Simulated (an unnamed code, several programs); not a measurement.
ScAlN2 as one 4-atom ordering (P3m1) on the wurtzite lattice, relaxed with PBE in the unnamed code (plane waves, PAW): the symmetry is P3m1 (No. 156, trigonal); conventional cell a = 3.339 Å, c = 5.198 Å, 12.55 Å³ an atom. Al is surrounded by 4 N at 1.89–1.99 Å; Sc is surrounded by 4 N at 2.03–2.16 Å; N is surrounded by 1 Al at 1.89 Å and 3 Sc at 2.03 Å; N is surrounded by 3 Al at 1.99 Å and 1 Sc at 2.16 Å. The cell was then scaled with its shape and fractional coordinates held, which makes it stiffer than a relaxed compression. The cell comes from a prototype generator: it can be a known phase or a hypothetical one. Spin polarisation is off.

```
V (Å³/atom)  E (meV/atom)
     11.797         25.23
     12.550          0.00
     12.926          5.40
     13.303         20.63
```

Question: Pass a cubic E = c₀ + c₁u + c₂u² + c₃u³, with u = V − 12.644 Å³, through these points.

Answer: c₀ = 0.34, c₁ = +7.356, c₂ = 38.976, c₃ = -5.1937 (meV and Å³).

Question: Where is the minimum, and what bulk modulus follows?

Answer: dE/du = 0 at u = -0.093, so V₀ = 12.55 Å³. B = V₀ d²E/dV² = 12.55 × (2c₂ + 6c₃u) = 12.55 × 80.838 = 1015 meV/Å³, and 1 meV/Å³ is 0.16022 GPa: 163 GPa. A third-order Birch-Murnaghan fit to all five points gives 12.55 Å³ and 161 GPa.

Question: Predict the energy and the pressure at the withheld volume, 12.173 Å³.

Answer: With u = -0.471: E ≈ 6.06 meV and P = −dE/dV ≈ +5.26 GPa. The run gives 5.99 meV and, from its stress, +5.23 GPa.

Time and hardware: 5 of the runs behind this (PBE single point; inputs of 4 atoms) took 1.9 to 2 s of wall time each (median 1.9 s), on 2 threads of Arm Neoverse V1. Launch command: `dft run input.yaml --threads 2 --pin off --max-ram 2764MiB --backend cpu --events-out ev --progress --plain --runs-dir out`. The hosts were shared, so the times are rough. The unnamed code was a development build.
